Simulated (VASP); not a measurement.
# MgI₂, relaxation with set parts of the cell free: which settings are enough?

MgI₂, sheet, 3 atoms in the cell. LDA, constrained relaxation; PAW potentials I, Mg (LDA set). VASP 6.6.1.

Wanted: in-plane lengths a, b within 0.2 %.

The series start from Vacuum (Å): 12; Cutoff ENCUT (eV): 300; k mesh: 8 × 8 × 1; EDIFFG: -0.01. Each series keeps the choices made before it, and each single choice may use up half of a tolerance. Times cover all steps of a run.

## Vacuum (Å)

| Vacuum (Å) | In-plane lengths a, b, largest deviation against the largest value | Time (s) |
|---|---|---|
| 8 | 0.0075 % | 60 |
| 12 | 0.00043 % | 92 |
| 16 | 0.0082 % | 143 |
| 20 (reference) | 0 % | 205 |

Chosen: 8, the loosest value from which every tighter one stays within half of the tolerance.

## Cutoff ENCUT (eV)

| Cutoff ENCUT (eV) | In-plane lengths a, b, largest deviation against the largest value | Time (s) |
|---|---|---|
| 200 | 0.14 % | 39 |
| 250 | 0.0064 % | 44 |
| 300 | 0.0063 % | 60 |
| 350 (reference) | 0 % | 79 |

Chosen: 250.

## k mesh

| k mesh | In-plane lengths a, b, largest deviation against the largest value | Time (s) |
|---|---|---|
| 4 × 4 × 1 | 0.51 % | 19 |
| 6 × 6 × 1 | 0.038 % | 31 |
| 8 × 8 × 1 | 0.005 % | 44 |
| 11 × 11 × 1 | 0.00028 % | 74 |
| 14 × 14 × 1 (reference) | 0 % | 123 |

Chosen: 6 × 6 × 1.

## EDIFFG

| EDIFFG | In-plane lengths a, b, largest deviation against the largest value | Time (s) |
|---|---|---|
| -0.05 | 0.35 % | 25 |
| -0.02 | 0.26 % | 26 |
| -0.01 | 0.036 % | 31 |
| -0.005 (reference) | 0 % | 35 |

Chosen: -0.01.

## All choices together

| Input | In-plane lengths a, b, largest deviation against the largest value | Time (s) |
|---|---|---|
| cell relaxed without constraints, so the vacuum is free to shrink (naive) | 0.051 % | 66 |
| chosen settings | 0.085 % | 31 |
| reference settings throughout | 0 % | 647 |

The tolerance is met.

Values of the reference run: In-plane lengths a, b: 4.064, 7.039 Å.

## The input

INCAR.step1:
```
SYSTEM = MgI2
PREC     = Accurate       ! precision mode
ENCUT    = 250            ! plane-wave cutoff, eV
EDIFF    = 1E-7           ! SCF threshold, eV
ISMEAR   = 0              ! smearing method
SIGMA    = 0.05           ! smearing width, eV
LREAL    = .False.        ! projectors in reciprocal space
LASPH    = .True.         ! aspherical terms in the spheres
NELM     = 100            ! most SCF steps
ALGO     = Normal         ! electronic algorithm
LWAVE    = .False.        ! write WAVECAR
LCHARG   = .False.        ! write CHGCAR
GGA      = CA             ! functional
IBRION   = 2              ! ionic algorithm
NSW      = 50             ! ionic steps
ISIF     = 3              ! what is computed and relaxed
EDIFFG   = -0.01          ! ionic threshold
POTIM    = 0.5            ! step
LATTICE_CONSTRAINTS= .TRUE. .TRUE. .FALSE.
ISYM     = 0            
KPAR     = 2             
```

INCAR.step3, as INCAR.step1 but for:
```
- IBRION = 2
- NSW = 50
- ISIF = 3
- EDIFFG = -0.01
- POTIM = 0.5
- LATTICE_CONSTRAINTS = .TRUE. .TRUE. .FALSE.
+ NSW = 0
+ ISIF = 2
```

KPOINTS:
```
Automatic mesh
0
Gamma
  6 6 1
  0 0 0
```

POSCAR.step1:
```
MgI2
1.0
    4.2228000000      0.0000000000      0.0000000000
    6.3342000000      3.6570520000      0.0000000000
    0.0000000000      0.0000000000     11.4426880000
I Mg
2 1
Direct
    0.0042020000      0.0003370000      0.3495843600
   -0.0058040000      0.3342090000      0.6504479200
    0.0016020000      0.6654540000      0.4999677200
```

POSCAR.step3:
```
MgI2
1.0
    4.0655378067      0.0019454663      0.0000000000
    6.0999921666      3.5241750354      0.0000000000
    0.0000000000      0.0000000000     11.4426880000
I Mg
2 1
Direct
    0.0011360427      0.9999460416      0.3553033674
    0.9988736183      0.3333763400      0.6447177983
    0.9999903390      0.6666776184      0.4999788343
```

Commands (each step's output is kept before the next begins):
```
cat potpaw_LDA.64/I/POTCAR potpaw_LDA.64/Mg/POTCAR > POTCAR
cp INCAR.step1 INCAR
cp POSCAR.step1 POSCAR
mpirun -np 4 vasp_std > vasp.out
cp CONTCAR POSCAR
mpirun -np 4 vasp_std > vasp.out
# POSCAR: the CONTCAR of the step before
cp INCAR.step3 INCAR
cp POSCAR.step3 POSCAR
mpirun -np 4 vasp_std > vasp.out
```

The naive input happens to agree within the tolerance here, in 66 s.

The chosen input took VASP 6.6.1 31 s on 4 cores (Intel Xeon 6975P-C (Granite Rapids)), a shared host.
